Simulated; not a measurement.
AlGaP2 as one 4-atom ordering on the zincblende lattice was relaxed with r2SCAN, strained in 2 ways (changes of length per length), its atoms relaxed again with r2SCAN, and run with r2SCAN in a PAW code. No spin polarisation and no zero-point or thermal motion; the cell was built from a prototype and may be hypothetical.

Uniaxial +2.13 % along z, other directions held. Input:
```yaml
crystal:
  lattice:
    - [1.9325469429, 1.1157564977, 6.4457624257]
    - [-1.9325469429, 1.1157564977, 6.4457624257]
    - [0.0, -2.2315129954, 6.4457624257]
  atoms:
    - { symbol: Al, position: [0.9997404147, -0.0002595853, -0.0002595853] }
    - { symbol: Ga, position: [0.4994721648, 0.4994721648, 0.4994721648] }
    - { symbol: P, position: [0.3753878978, 0.3753878978, 0.3753878978] }
    - { symbol: P, position: [0.8753995229, 0.8753995229, 0.8753995229] }
kpoints:
  mp_grid: { grid: [8, 8, 8] }
  band_path:
    path:
      - [0.0, 0.0, 0.0]
      - [-0.5, -0.5, -0.5]
      - [-0.5, -0.1875022501, -0.8124977499]
      - [-0.1875022501, 0.1875022501, -0.5]
      - [0.0, 0.0, -0.5]
      - [0.0, 0.343751125, -0.343751125]
      - [-0.343751125, 0.0, -0.656248875]
      - [-0.5, 0.0, -0.5]
    npoints: 1
hamiltonian:
  xc: r2scan
scf:
  occupations: { method: fixed }
  n_extra_bands: 5
output:
  forces: true
  stress: true
  eigenvalues: true
```

Main results, then levels in eV from the Fermi energy at the points of the path (names of the unstrained zone, bands numbered from 0):
```
Crystal: 4 atoms, lattice volume = 83.392 Å³
Basis set: ecut = 500 eV, 2111 PW (Γ), FFT grids on a1−a3, a2−a3, a3
Symmetry: 6 space group operations
Space group: R3m (ITA 160)
k-points: 65 of 512 (time reversal used)
Free energy (F): -5851.518206 eV
Fermi energy:    5.661058 eV
--- Forces (eV/Å), atoms counted from 1 ---
  atom   1  Al      0.00000      0.00000      0.00276
  atom   2  Ga      0.00000      0.00000    -0.00227
  atom   3  P       0.00000      0.00000    -0.00080
  atom   4  P       0.00000      0.00000      0.00026
--- Stress (GPa, compression-positive) ---
       -0.804342       0.000000       0.000000
        0.000000      -0.804342       0.000000
        0.000000       0.000000      -3.719273
  P = ⅓ Tr σ = -1.7760 GPa (-17.760 kbar)
```
```tsv
point	band_10	band_11	band_12	band_13	band_14	band_15
Γ	-0.190	0.000	0.000	2.249	3.341	4.348
T	-0.694	-0.385	-0.385	2.802	3.569	5.211
H₂	-3.535	-2.038	-2.001	2.802	3.334	5.868
H₀	-3.535	-2.038	-2.001	2.802	3.334	5.868
L	-2.924	-1.883	-1.754	2.874	3.049	5.185
S₀	-3.395	-2.194	-1.934	2.689	4.155	4.770
S₂	-3.395	-2.194	-1.934	2.689	4.155	4.770
F	-2.403	-1.098	-1.013	1.786	2.083	2.870
```

With r2SCAN the valence top lies at Γ and the conduction bottom at F, 1.79 eV higher; the smallest vertical gap, at Γ, is 2.25 eV. With the atoms held, the mean pressure is -1.78 GPa (compression positive).

Isotropic -3.59 % on every length. These blocks change:
```yaml
crystal:
  lattice:
    - [1.8631685077, 1.0757008395, 6.0847542883]
    - [-1.8631685077, 1.0757008395, 6.0847542883]
    - [0.0, -2.1514016789, 6.0847542883]
  atoms:
    - { symbol: Al, position: [1.0001033032, 0.0001033032, 0.0001033032] }
    - { symbol: Ga, position: [0.4999727017, 0.4999727017, 0.4999727017] }
    - { symbol: P, position: [0.375012671, 0.375012671, 0.375012671] }
    - { symbol: P, position: [0.8749113241, 0.8749113241, 0.8749113241] }
```

```
Crystal: 4 atoms, lattice volume = 73.171 Å³
Basis set: ecut = 500 eV, 1853 PW (Γ), FFT grids on a1−a3, a2−a3, a3
Symmetry: 6 space group operations
Space group: R3m (ITA 160)
k-points: 65 of 512 (time reversal used)
Free energy (F): -5851.241536 eV
Fermi energy:    7.126032 eV
--- Forces (eV/Å), atoms counted from 1 ---
  atom   1  Al      0.00000      0.00000    -0.00289
  atom   2  Ga      0.00000      0.00000      0.00285
  atom   3  P       0.00000      0.00000      0.00317
  atom   4  P       0.00000      0.00000    -0.00317
--- Stress (GPa, compression-positive) ---
       12.327195       0.000000       0.000000
        0.000000      12.327195       0.000000
        0.000000       0.000000      12.298763
  P = ⅓ Tr σ = 12.3177 GPa (123.177 kbar)
```
```tsv
point	band_10	band_11	band_12	band_13	band_14	band_15
Γ	-0.028	0.000	0.000	2.822	4.388	4.573
T	-0.856	-0.472	-0.472	3.219	3.908	5.301
H₂	-4.006	-2.268	-2.195	2.930	3.447	6.285
H₀	-4.006	-2.268	-2.195	2.930	3.447	6.285
L	-3.264	-2.222	-2.011	2.780	2.999	5.720
S₀	-3.809	-2.488	-2.103	2.756	4.401	5.204
S₂	-3.809	-2.488	-2.103	2.756	4.401	5.204
F	-2.820	-1.119	-1.107	1.667	2.114	3.292
```

With r2SCAN the valence top lies at Γ and the conduction bottom at F, 1.67 eV higher; the smallest vertical gap, at F, is 2.77 eV. At this geometry r2SCAN finds +12.32 GPa, compression counted positive: its own equilibrium volume is larger.

Time and hardware: of two timed runs behind this (r2SCAN single point; inputs of 4 atoms), the shorter took 7.3 s of wall time and the longer 8.6 s, on 4 threads (processor not recorded). The program was a development build.
